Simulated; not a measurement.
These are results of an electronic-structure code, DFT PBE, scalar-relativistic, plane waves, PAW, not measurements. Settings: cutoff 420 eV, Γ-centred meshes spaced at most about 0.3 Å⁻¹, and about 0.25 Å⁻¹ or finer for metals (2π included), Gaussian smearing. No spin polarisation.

All energies are static (0 K, no zero-point motion).

Question: Order these relaxed structures of GeSb3O2 by energy, lowest first, with the energy over the lowest of them.
A.

```
CELL_PARAMETERS angstrom
6.49892 0.00000 0.00000
-3.24946 5.62823 0.00000
0.00000 0.00000 3.37864
ATOMIC_POSITIONS crystal
Ge 0.00000 0.00000 0.50000
Sb 0.00000 0.50000 0.00000
Sb 0.50000 0.00000 0.00000
Sb 0.50000 0.50000 0.00000
O 0.33333 0.66667 0.57598
O 0.66667 0.33333 0.42402
```

B.

```
CELL_PARAMETERS angstrom
4.17352 0.00000 0.00000
0.00000 4.17352 0.00000
0.00000 0.00000 7.95306
ATOMIC_POSITIONS crystal
Ge 0.00000 0.00000 0.00000
Sb 0.50000 0.50000 0.00000
Sb 0.00000 0.50000 0.52513
Sb 0.50000 0.00000 0.47487
O 0.00000 0.50000 0.77171
O 0.50000 0.00000 0.22829
```

C.

```
CELL_PARAMETERS angstrom
4.72938 0.00000 0.00000
-2.36469 4.09576 0.00000
0.00000 0.00000 5.97548
ATOMIC_POSITIONS crystal
Ge 0.66667 0.33333 0.00000
Sb 0.66667 0.33333 0.50000
Sb 0.00000 0.00000 0.00000
Sb 0.00000 0.00000 0.50000
O 0.33333 0.66667 0.26102
O 0.33333 0.66667 0.73898
```

Answer: B (0 meV/atom), A (190 meV/atom), C (618 meV/atom). Forms: B P-4m2; A P-3m1; C P-6m2. B holds Sb–Sb nets (shortest 2.98 Å); C holds Sb–Sb bonds in all directions (shortest 2.73 Å) (bonds between like non-metal atoms; other contacts aren't counted). All come from invented guesses. The lowest form computed isn't among them: it has space group P4mm (No. 99), 20.5 Å³/atom and lies 134 meV/atom below the best shown.

These runs have no spin–orbit coupling, which can matter for Sb. In P-4m2, P-3m1, P-6m2 an odd number of electrons in the primitive cell allows no gap without spin; a larger cell or a magnetic state could open one. Cells relaxed within their symmetry can be saddle points. Some types were kept out of the candidates beforehand, so the set may lack a known form.
